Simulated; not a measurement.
Pa₂S in the antiCdI2 structure

Level of theory: DFT, PBEsol, scalar-relativistic, collinear spin; plane waves to 420 eV with PAW datasets, Γ-centred 10×10×6 mesh, 0.05 eV Gaussian smearing. The datasets are the program's generated set soft_2.

```
Pa S
1.0
     3.46256    0.00000    0.00000
    -1.73128    2.99867    0.00000
     0.00000    0.00000    6.58474
Pa S
2 1
Direct
  0.33333 0.66667 0.27805
  0.66667 0.33333 0.72195
  0.00000 0.00000 0.00000
```

This is a trial structure made by placing the elements on a prototype's sites, so it needn't be the stable form.

Magnetic state: non-magnetic, site spin moments none.

Cell and atoms are those of this level's equilibrium.

The cell has space group P-3m1 (read at 0.01 Å). In it the stress is -0.03, -0.03, -0.08, 0.00, 0.00, 0.00 GPa and the largest force component 0.007 eV/Å. Each change below starts from this cell, without further relaxation. Stress is in GPa, positive in compression, in the order xx, yy, zz, yz, xz, xy; energies are counted from the cell above and are free energies with the smearing's entropy, which match forces and stress in a metal.

What happens when atom 3 (S) is moved by 0.08 Å along x?

The energy changes by 30.5 meV per cell, and the force on it along the shift is -0.762 eV/Å (−F/u = 9.52 eV/Å²). Stress: 0.10, 0.02, 0.19, -0.17, 0.00, 0.00.
```tsv
atom	Fx (eV/Å)	Fy	Fz
Pa1	0.381	-0.022	0.029
Pa2	0.381	0.022	-0.029
S3	-0.762	0.000	0.000
```

Spin–orbit coupling, which matters for such heavy elements, is left out. The run wasn't fully tested for a lower electronic state. The starting moments died out; a magnetic state reached from other starts isn't excluded.

Timing: of two timed runs behind this (inputs of 3 atoms), the shorter needed 19 s of wall time and the longer 25 s, on 4 threads (processor not recorded). Of these: PBEsol single point, 19 s. The program was a development build.
